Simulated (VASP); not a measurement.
The system is CuF2.

```
Cu F
1.0
     2.93669    0.00000    0.00000
    -1.46835    2.54325    0.00000
     0.00000    0.00000    4.73749
Cu F
1 2
Direct
  0.00000 0.00000 0.00000
  0.33333 0.66667 0.25200
  0.66667 0.33333 0.74800
```

The cell comes from a database or a generator and needn't be the stable form of this composition.

Base run:

```yaml
Program: VASP 6.6.1
Functional: PBEsol
Potentials_or_basis: VASP PAW PBE potentials, release 64 (Cu, F)
Cutoff: 520 eV
k_mesh: 7 × 7 × 4
Occupations: gaussian, width 0.05 eV
Spin: no spin polarisation
Hubbard_terms: Cu d U = 4 eV
```

Its results: band gap on the k mesh none (metal or under the smearing width); pressure -5.7 GPa; largest force 1.273 eV/Å.

Problem. The run is repeated on the same cell with these changes: spin from no spin polarisation to collinear spin, random start; further incar settings from ALGO = Fast; EDIFF = 1e-07; NBANDS = 20 to ALGO = Normal; EDIFF = 1e-07. What comes out?

Solution. Band gap on the k mesh none (metal or under the smearing width); pressure -6.2 GPa; net moment 1.00 μB per cell; site moments Cu +0.68; F +0.15 μB; largest force 1.387 eV/Å.

Caveats: the PAW data sets were made with another functional, which shifts forces and pressure a little; an odd number of electrons without spin polarisation forces a metal (some runs); a magnetic or distorted state may lie lower (some runs); U without spin polarisation on a metal has little footing (some runs); a cell with one magnetic atom can't hold antiferromagnetic order, which such compounds often take (some runs).

Run times: of two timed runs behind this (PBEsol+U single point; inputs of 3 atoms), the shorter took 18 s of wall time and the longer 26 s, on one MPI rank of AMD EPYC 9R45 (Zen 5). Launch command: `mpirun -np 1 vasp_std > vasp.out`. The hosts were shared with other jobs.
